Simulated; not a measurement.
ScSF (R3m) at 3 levels of theory

One geometry, relaxed with PBE+D3(BJ); plane waves with PAW potentials, scalar-relativistic. No spin polarisation. Gaps are the least over mesh and band path; pressure is positive in compression, and isn't given for hybrids.

```cif
data_structure
_symmetry_space_group_name_H-M 'P 1'
_symmetry_Int_Tables_number 1
_cell_length_a 4.6342
_cell_length_b 4.6342
_cell_length_c 4.6342
_cell_angle_alpha 46.689
_cell_angle_beta 46.689
_cell_angle_gamma 46.689
_cell_volume 48.13
loop_
_atom_site_label
_atom_site_type_symbol
_atom_site_fract_x
_atom_site_fract_y
_atom_site_fract_z
_atom_site_occupancy
Sc1 Sc 0.20548 0.20548 0.20548 1
S1 S 0.98885 0.98885 0.98885 1
F1 F 0.49255 0.49255 0.49255 1
```

```
     level  cutoff (eV)  k mesh  gap (eV)  pressure (GPa)
PBE+D3(BJ)          420   6×6×6      2.55             0.0
     HSE06          420   6×6×6      3.77               -
       LDA          420   6×6×6      2.39            -4.8
```

The cell was found from a structure generator's guess, not taken from experiment.

Wall time of the runs with 3 atoms in the input, where recorded: PBE+D3(BJ) cell relaxation, 9.7 s; LDA single point, 25 s; PBE+D3(BJ) single point, 26 s; HSE06 single point, 7.3 min. They ran on one thread of Arm Neoverse V2. Each time covers all that its run computed. The hosts were shared, and the program was a development build.
